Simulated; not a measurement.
**Cs2HgI2Cl2 — Cl-37 NMR of the central transition**

Cell: a measured structure from the Crystallography Open Database (COD), its atoms then relaxed with PBE in this cell.

Space group P2_1 (No. 4); a = 8.0095, b = 7.7557, c = 9.8426 Å, β = 108.16°.

```csv
site,Wyckoff,site symmetry,x,y,z
Cs1,2a,1,0.1980,0.1134,0.0524
Cs3,2a,1,0.1951,0.1136,0.5468
Hg,2a,1,0.7453,0.1136,0.1863
I7,2a,1,0.6050,0.1131,0.8935
I9,2a,1,0.6106,0.1131,0.4112
Cl11,2a,1,0.9848,0.8674,0.2460
Cl13,2a,1,0.9844,0.3596,0.2460
```

One atom of each set is listed.

Method: Kohn–Sham DFT, r2SCAN, plane waves and PAW, scalar-relativistic, 500 eV cutoff, Γ-centred 4×4×3 k-points, Fermi–Dirac smearing 0.02 eV.

Cl-37 has I = 3/2 and Q = -63.93 mb (Pyykkö 2018); at 18.8 T its Larmor frequency is ν₀ = 65.4 MHz. Only the quadrupole interaction is simulated: positions count from each site's isotropic chemical shift, and shift anisotropy, dipolar and J coupling are left out.

Problem. What does the Cl-37 spectrum (static powder) show for each site?

Solution. 

```csv
site,first shell,C_Q (MHz),η,P_Q (MHz),δ_QIS (ppm),breadth (kHz)
Cl11,1 Hg at 2.64 Å,-14.4,0.03,14.4,-1218,425
Cl13,1 Hg at 2.64 Å,-14.5,0.03,14.5,-1231,429
```

δ_QIS = −(ν_Q²/30ν₀²)[I(I+1) − 3/4](1 + η²/3) × 10⁶ ppm with ν_Q = 3|C_Q|/[2I(2I−1)]; it falls as 1/B₀² in ppm, and the breadth as 1/B₀ in kHz.

At Cl11 and Cl13 V_zz points along its bond to Hg (within 3°) in each case.

Without spin–orbit coupling the gradients at and beside Hg can be off by some per cent, at some sites by more.

Time and hardware: the run behind this (14 atoms in its input) needed 6.1 min of wall time on one thread of Arm Neoverse V2, with a peak memory of 2.2 GiB. Launch command: `dft run input.yaml --threads 1 --pin off --max-ram 3072MiB --backend cpu --events-out ev --progress --plain --runs-dir out`. The host was shared, and the program was a development build.
